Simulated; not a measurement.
input.yaml:

```yaml
crystal:
  lattice:
    - [4.3105769735, 0.0, 0.0]
    - [-2.1552884867, 3.7330691641, 0.0]
    - [0.0, 0.0, 6.8382716316]
  atoms:
    - { symbol: Zr, position: [0.0, 0.0, 0.0] }
    - { symbol: Zr, position: [0.0, 0.0, 0.5] }
    - { symbol: Bi, position: [0.3333333333, 0.6666666667, 0.25] }
    - { symbol: Bi, position: [0.6666666667, 0.3333333333, 0.75] }
basis:
  ecutwfc: 420
  ecutrho_ratio: 4
kpoints:
  mp_grid: { grid: [8, 8, 6] }
hamiltonian:
  xc: pbesol
scf:
  occupations: { method: gaussian, width: 0.05 }
output:
  forces: true
  stress: true
  eigenvalues: true
  write_density: true
  write_potential: true
  elf: true
  volumetric_format: npy
relax:
  f_tol: 0.01
  max_steps: 40
  cell: { stress_tol: 0.1, fix: [volume] }
```

Launched as:
```sh
dft run input.yaml --threads 4 --pin off --max-ram 4096MiB --backend cpu --events-out ev --progress --plain --runs-dir out
```

The start was a prototype's sites filled with these elements. The Crystallography Open Database lists the compound in space group Cmcm, so this is a trial structure.

Output, machine lines left out:

```
Pseudopotentials: kind: paw
Pseudopotential: Zr, paw, valence charge 12, recommended cutoff 420 eV (normal), Zr.paw
Pseudopotential: Bi, paw, valence charge 15, recommended cutoff 420 eV (normal), Bi.paw
Crystal: 4 atoms, lattice volume = 110.039 Å³
Basis set: ecut = 420 eV, 2165 PW (Γ), exchange–correlation on 60×60×96 points (8 copies of the dense FFT grid, shifted against one another)
Bands: 33, of which v1, the nominal top of the filled ones, is band 27 counted from 1 (26 counted from 0)
Symmetry: 24 space group operations
Space group: P63/mmc (ITA 194), of the structure as read, at distance tolerance 4.8e-5 Å
k-points: 40 of 384
Initial density: superposition of atomic densities (neutral atoms: chi_scale 0, normalization atom), corrected by the library's trained network
Initial wavefunctions: pseudopotential atomic-orbital guess
Functional: x = pbesol(κ = 0.804, μ = 0.12346), c = pbesol(β = 0.046)
```

SCF trace (energy estimate counted from the last row; the run made several SCF loops, for ionic steps, more bands or searches for a lower state, numbered loop.iteration):
```
iteration   ΔE (eV)  density residual (eV)
      1.1  -1.6e-03                8.66e-3
      1.2  -1.1e-04                2.92e-3
      1.3   4.3e-04                1.38e-4
      1.4   4.4e-04                5.22e-6
      1.5   4.7e-04                8.39e-7
      1.6   4.7e-04                1.06e-8
      2.1  -1.3e-04                2.56e-4
      2.2  -6.7e-05                8.30e-5
      2.3  -1.0e-06                8.89e-7
      2.4  -1.0e-06                2.10e-8
      2.5  -1.0e-06                1.40e-9
      2.6  -1.0e-06               7.85e-11
      3.1  -2.8e-05                1.72e-8
      3.2     0.000                4.51e-9
      3.3     0.000               1.90e-11
      3.4     0.000               2.47e-12
      3.5     0.000               1.13e-13
      3.6     0.000               2.34e-14
      3.7     0.000               2.64e-15
```

```
SCF converged after 7 iterations
Free energy (F): -32742.649715 eV
E sigma→0 (E₀):  -32742.648965 eV
Entropy (-TS):   -0.001500 eV (-0.375 meV/atom)
Fermi energy:    12.526153 eV
--- Forces (eV/Å), atoms counted from 1 ---
  atom   1  Zr     0.00000000     0.00000000     0.00000000
  atom   2  Zr     0.00000000     0.00000000     0.00000000
  atom   3  Bi     0.00000000     0.00000000     0.00000000
  atom   4  Bi     0.00000000     0.00000000     0.00000000
--- Stress (GPa, compression-positive) ---
       -3.073417       0.000000       0.000000
        0.000000      -3.073417       0.000000
        0.000000       0.000000      -3.106024
  P = ⅓ Tr σ = -3.0843 GPa (-30.843 kbar)
--- Relaxed structure (2 steps of the walk, 2 accepted, 1 SCFs on fresh bases) ---
  F+E_penalty+E_count = -32742.64971524 eV   max|allowed force component| = 3.701e-17 eV/Å   (the final SCF, on the basis selected at the relaxed cell)
  cell:  # Å, volume = 110.0393 Å³
    - [4.31934, 0.00000, 0.0]
    - [-2.15967, 3.74066, 0.0]
    - [0.0, 0.0, 6.81056]
  atoms:
    - { symbol: Zr, position: [0.00000, 0.00000, 0.0] }
    - { symbol: Zr, position: [0.00000, 0.00000, 0.50000] }
    - { symbol: Bi, position: [0.33333, 0.66667, 0.25000] }
    - { symbol: Bi, position: [0.66667, 0.33333, 0.75] }
```

In short (PBEsol): energy lowered by 0.1 meV/atom, pressure -3.1 GPa, gap on the mesh zero (metallic).

Run time: 16 s on 4 threads of Arm Neoverse N1 (shared host), peak memory 0.51 GiB.

Scalar-relativistic only: spin–orbit splittings of the heavy atoms' levels are missing.
